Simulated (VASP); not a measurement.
**MgSe (strained zincblende): a PBE single-point calculation in VASP**

INCAR

```
NBANDS = 11
LREAL = .FALSE.
IBRION = -1
ISMEAR = -1
NSW = 0
NELM = 120
LCHARG = .FALSE.
SIGMA = 0.02
GGA = PE
PREC = Accurate
ISIF = 2
ENCUT = 520
LASPH = .TRUE.
EDIFF = 1E-7
LWAVE = .FALSE.
```

KPOINTS

```
KPOINTS created by Atomic Simulation Environment
0
Gamma
8 8 8
0 0 0
```

KPOINTS_OPT

```
special points
6
Reciprocal
0.0000000000 0.0000000000 0.0000000000 1
-0.5000000000 -0.5000000000 0.0000000000 1
-0.3750000000 -0.3750000000 0.2500000000 1
-0.3750000000 0.0000000000 0.3750000000 1
0.0000000000 0.0000000000 0.5000000000 1
-0.5000000000 -0.2500000000 0.2500000000 1
```

POSCAR

```
Mg Se
 1.0000000000000000
     0.0000000000000000    2.8843352416000001    2.8843352416000001
     2.8843352416000001    0.0000000000000000    2.8843352416000001
     2.8843352416000001    2.8843352416000001    0.0000000000000000
 Mg  Se
   1   1
Cartesian
  0.0000000000000000  0.0000000000000000  0.0000000000000000
  1.4421676208000000  1.4421676208000000  1.4421676208000000
```

VASP ran with the recommended PBE PAW datasets (8 valence electrons in the cell).

Command

```
mpirun -np 1 vasp_std
```

From OUTCAR

```
k-points           NKPTS =     29   k-points in BZ     NKDIM =     29   number of bands    NBANDS=     11

   NELECT =       8.0000    total number of electrons

   dimension x,y,z NGX =    30 NGY =   30 NGZ =   30
   dimension x,y,z NGXF=    60 NGYF=   60 NGZF=   60

  energy-cutoff  :      520.00
  volume of cell :       47.99
      direct lattice vectors                 reciprocal lattice vectors
     0.000000000  2.884335242  2.884335242    -0.173350168  0.173350168  0.173350168
     2.884335242  0.000000000  2.884335242     0.173350168 -0.173350168  0.173350168
     2.884335242  2.884335242  0.000000000     0.173350168  0.173350168 -0.173350168

 k-points in reciprocal lattice and weights: KPOINTS created by Atomic Simulation Env
   0.00000000  0.00000000  0.00000000       0.002
   0.12500000  0.00000000  0.00000000       0.016
   0.25000000  0.00000000  0.00000000       0.016
   0.37500000  0.00000000  0.00000000       0.016
   0.50000000  0.00000000  0.00000000       0.008
   0.12500000  0.12500000  0.00000000       0.012
   0.25000000  0.12500000  0.00000000       0.047
   0.37500000  0.12500000  0.00000000       0.047
   ...

 E-fermi :   1.6840

 k-point     1 :       0.0000    0.0000    0.0000
  band No.  band energies     occupation
      1     -10.6816      2.00000
      2       1.2319      2.00000
      3       1.2319      2.00000
      4       1.2319      2.00000
      5       4.2838      0.00000
      6       8.5779      0.00000
      7       8.5779      0.00000
      8       8.5779      0.00000
      9      11.7436      0.00000
     10      11.7436      0.00000
     11      13.5249      0.00000

 k-point     2 :       0.1250    0.0000    0.0000
  band No.  band energies     occupation
      1     -10.5935      2.00000
      2       0.4046      2.00000
      3       1.1653      2.00000
      4       1.1653      2.00000
      5       5.0441      0.00000
      6       8.4431      0.00000
      7       8.7691      0.00000
      8       8.7691      0.00000
      9      11.1687      0.00000
     10      11.1687      0.00000
     11      13.2884      0.00000

 k-point     3 :       0.2500    0.0000    0.0000
  band No.  band energies     occupation
      1     -10.3652      2.00000
      2      -0.9173      2.00000
      3       1.0167      2.00000
      4       1.0167      2.00000
      5       5.8006      0.00000
      6       8.7881      0.00000
      7       8.8206      0.00000
      8       8.8206      0.00000
      9      11.1889      0.00000
     10      11.1889      0.00000
     11      12.4591      0.00000

 k-point     4 :       0.3750    0.0000    0.0000
  band No.  band energies     occupation
      1     -10.1093      2.00000
      2      -1.9284      2.00000
      3       0.8826      2.00000
      4       0.8826      2.00000
      5       5.8223      0.00000
      6       8.4609      0.00000
      7       8.4609      0.00000
      8       9.5719      0.00000
      9      12.5608      0.00000
     10      12.5608      0.00000
     11      12.6135      0.00000

 k-point     5 :       0.5000    0.0000    0.0000
  band No.  band energies     occupation
      1      -9.9931      2.00000
      2      -2.3076      2.00000
      3       0.8306      2.00000
      4       0.8306      2.00000
      5       5.7568      0.00000
      6       8.2881      0.00000
      7       8.2881      0.00000
      8       9.7611      0.00000
      9      13.4802      0.00000
     10      14.4216      0.00000
     11      14.4216      0.00000

 k-point     6 :       0.1250    0.1250    0.0000
  band No.  band energies     occupation
      1     -10.5642      2.00000
      2       0.4068      2.00000
      3       1.0067      2.00000
      4       1.0067      2.00000
      5       5.3238      0.00000
      6       7.9863      0.00000
      7       9.0726      0.00000
      8       9.0726      0.00000
      9      10.1070      0.00000
     10      12.0102      0.00000
     11      14.4622      0.00000

 k-point     7 :       0.2500    0.1250    0.0000
  band No.  band energies     occupation
      1     -10.3823      2.00000
      2      -0.5824      2.00000
      3       0.8050      2.00000
      4       0.8470      2.00000
      5       6.1165      0.00000
      6       7.8062      0.00000
      7       8.8111      0.00000
      8       9.4181      0.00000
      9      10.3077      0.00000
     10      12.1210      0.00000
     11      13.7443      0.00000

 k-point     8 :       0.3750    0.1250    0.0000
  band No.  band energies     occupation
      1     -10.1321      2.00000
      2      -1.5943      2.00000
      3       0.5980      2.00000
      4       0.6781      2.00000
      5       6.3148      0.00000
      6       7.9116      0.00000
      7       8.9404      0.00000
      8       9.1539      0.00000
      9      11.6237      0.00000
     10      13.2139      0.00000
     11      13.4147      0.00000

 k-point     9 :       0.5000    0.1250    0.0000
  band No.  band energies     occupation
      1      -9.9631      2.00000
      2      -2.1427      2.00000
      3       0.3648      2.00000
      4       0.6841      2.00000
      5       6.3112      0.00000
      6       7.6267      0.00000
      7       8.7806      0.00000
      8      10.0871      0.00000
      9      12.4564      0.00000
     10      14.3109      0.00000
     11      14.3454      0.00000

 k-point    10 :      -0.3750    0.1250    0.0000
  band No.  band energies     occupation
      1     -10.0019      2.00000
      2      -2.0207      2.00000
      3       0.2734      2.00000
      4       0.8176      2.00000
      5       6.4224      0.00000
      6       7.7304      0.00000
      7       8.6873      0.00000
      8       9.9652      0.00000
      9      12.1724      0.00000
     10      13.1830      0.00000
     11      14.4362      0.00000

 k-point    11 :      -0.2500    0.1250    0.0000
  band No.  band energies     occupation
      1     -10.2174      2.00000
      2      -1.2908      2.00000
      3       0.3891      2.00000
      4       1.0159      2.00000
      5       6.4841      0.00000
      6       8.1856      0.00000
      7       8.8735      0.00000
      8       8.9179      0.00000
      9      10.5592      0.00000
     10      12.8514      0.00000
     11      13.6551      0.00000

 k-point    12 :      -0.1250    0.1250    0.0000
  band No.  band energies     occupation
      1     -10.4582      2.00000
      2      -0.2985      2.00000
      3       0.7433      2.00000
      4       1.1677      2.00000
      5       5.8601      0.00000
      6       8.1870      0.00000
      7       8.9500      0.00000
      8       8.9777      0.00000
      9      10.2194      0.00000
     10      11.6012      0.00000
     11      14.0781      0.00000

 k-point    13 :       0.2500    0.2500    0.0000
  band No.  band energies     occupation
      1     -10.2604      2.00000
      2      -0.7971      2.00000
      3       0.5390      2.00000
      4       0.5390      2.00000
      5       6.0360      0.00000
      6       7.1189      0.00000
      7       9.3210      0.00000
      8      10.3214      0.00000
      9      10.3214      0.00000
     10      12.8067      0.00000
     11      15.9395      0.00000

 k-point    14 :       0.3750    0.2500    0.0000
  band No.  band energies     occupation
      1     -10.0568      2.00000
      2      -1.4014      2.00000
      3       0.1883      2.00000
      4       0.3701      2.00000
      5       5.8383      0.00000
      6       7.1758      0.00000
      7       9.3403      0.00000
      8      10.5362      0.00000
      9      11.8129      0.00000
     10      13.7878      0.00000
     11      15.3361      0.00000

 k-point    15 :       0.5000    0.2500    0.0000
  band No.  band energies     occupation
      1      -9.8865      2.00000
      2      -1.7983      2.00000
      3      -0.3355      2.00000
      4       0.3710      2.00000
      5       5.9056      0.00000
      6       7.9184      0.00000
      7       9.4227      0.00000
      8      10.1065      0.00000
      9      12.5901      0.00000
     10      14.4306      0.00000
     11      15.7350      0.00000

 k-point    16 :      -0.3750    0.2500    0.0000
  band No.  band energies     occupation
      1      -9.8663      2.00000
      2      -1.7853      2.00000
      3      -0.6687      2.00000
      4       0.5402      2.00000
      5       6.2989      0.00000
      6       8.2027      0.00000
      7       9.7254      0.00000
      8       9.9654      0.00000
      9      12.0363      0.00000
     10      12.2034      0.00000
     11      15.4488      0.00000

 ...

  Total        1.9657047      1.9657047      1.9657047      0.0000000      0.0000000      0.0000000
  in kB       65.6238430     65.6238430     65.6238430      0.0000000      0.0000000      0.0000000
  external PRESSURE =      65.6238430 kB  Pullay stress =       0.0000000 kB

 POSITION                                       TOTAL-FORCE (eV/Angst)
 -----------------------------------------------------------------------------------
      0.00000      0.00000      0.00000         0.000000      0.000000      0.000000
      1.44217      1.44217      1.44217        -0.000000      0.000000     -0.000000
 -----------------------------------------------------------------------------------
    total drift:                               -0.000000     -0.000000     -0.000000

  FREE ENERGIE OF THE ION-ELECTRON SYSTEM (eV)
  ---------------------------------------------------
  free  energy   TOTEN  =        -7.4118755260 eV

  energy  without entropy=       -7.4118755260  energy(sigma->0) =       -7.41187553
```

```json
{"gap between bands v and c": "3.05 eV", "least direct gap": "3.05 eV", "pressure": "6.6 GPa"}
```

Band v is the last that the valence electrons fill when counted band by band, and c is the next.

The run took about 12 s on one core of a shared host (Intel Xeon Platinum 8488C) and held 0.18 GiB at most.
